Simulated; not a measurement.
Input deck for the program, then the block of the output on the nuclei.

The cell is a diffraction structure from the COD, relaxed with PBE at fixed cell and then changed (z stretched by 2 %, ions relaxed).

```yaml
crystal:
  lattice:
    - [4.006, 0.0, 0.0]
    - [0.0, 4.006, 0.0]
    - [0.0, 0.0, 4.08612]
  atoms:
    - { symbol: Ba, position: [0.5, 0.5, 0.5] }
    - { symbol: Ti, position: [0.0, 0.0, 0.0] }
    - { symbol: O, position: [0.5, 0.0, 0.0] }
    - { symbol: O, position: [0.0, 0.5, 0.0] }
    - { symbol: O, position: [0.0, 0.0, 0.5] }
kpoints:
  mp_grid: { grid: [8, 8, 8] }
scf:
  occupations: { method: fermi_dirac, width: 0.02 }
hamiltonian:
  xc: pbe
  pseudopotentials: { kind: paw }
output:
  forces: true
  stress: true
  populations: true
  efg:
    quadrupole_moments_barn: { Ba: 0.236, Ti: 0.247, O: -0.02558 }
    contact_densities: true
  write_density: true
  write_potential: true
  elf: true
  volumetric_format: npy
relax:
  f_tol: 0.02
  max_steps: 60
```

```sh
dft run input.yaml --threads 1 --pin off --max-ram 3072MiB --backend cpu --events-out ev --progress --plain --runs-dir out
```

The run relaxes the ions first, and the block belongs to the relaxed positions.

Of the output, the block on the nuclei alone is shown; the set-up, the SCF iterations, energies, forces and stress are cut. One atom of each set with nearly equal values is shown.

```
--- PAW observables at the nuclei: V_zz in 10²¹ V/m², potentials from the cell's mean, atoms counted from 1 ---
  atom   1  Ba V_zz =    +0.348357   η = 0.0000   by run symmetry: allowed   C_q = +1.9879 MHz
            electrostatic potential = -9627.469375 V   contact ρ = 2065457.338812 e/Å³
  atom   2  Ti V_zz =    +1.716284   η = 0.0000   by run symmetry: allowed   C_q = +10.2504 MHz
            electrostatic potential = -2529.570523 V   contact ρ = 56790.593399 e/Å³
  atom   3  O  V_zz =    +2.475402   η = 0.2694   by run symmetry: allowed   C_q = -1.5311 MHz
            electrostatic potential = -627.660804 V   contact ρ = 2157.490866 e/Å³
  atom   5  O  V_zz =    +3.337933   η = 0.0000   by run symmetry: allowed   C_q = -2.0646 MHz
            electrostatic potential = -627.712030 V   contact ρ = 2157.468015 e/Å³
```

The relaxation (1 step) took 14 s of wall time (14 s of CPU time) and 0.49 GiB at its peak, on 1 thread of Arm Neoverse V1 (aarch64; 8 cores open to the job, memory cap 3.0 GiB, no GPU), a shared host with a load of 0.8 a core.

Without spin–orbit coupling (the program notes it for Ba) the gradients can shift by some per cent, and by up to a factor of two, as the program warns.
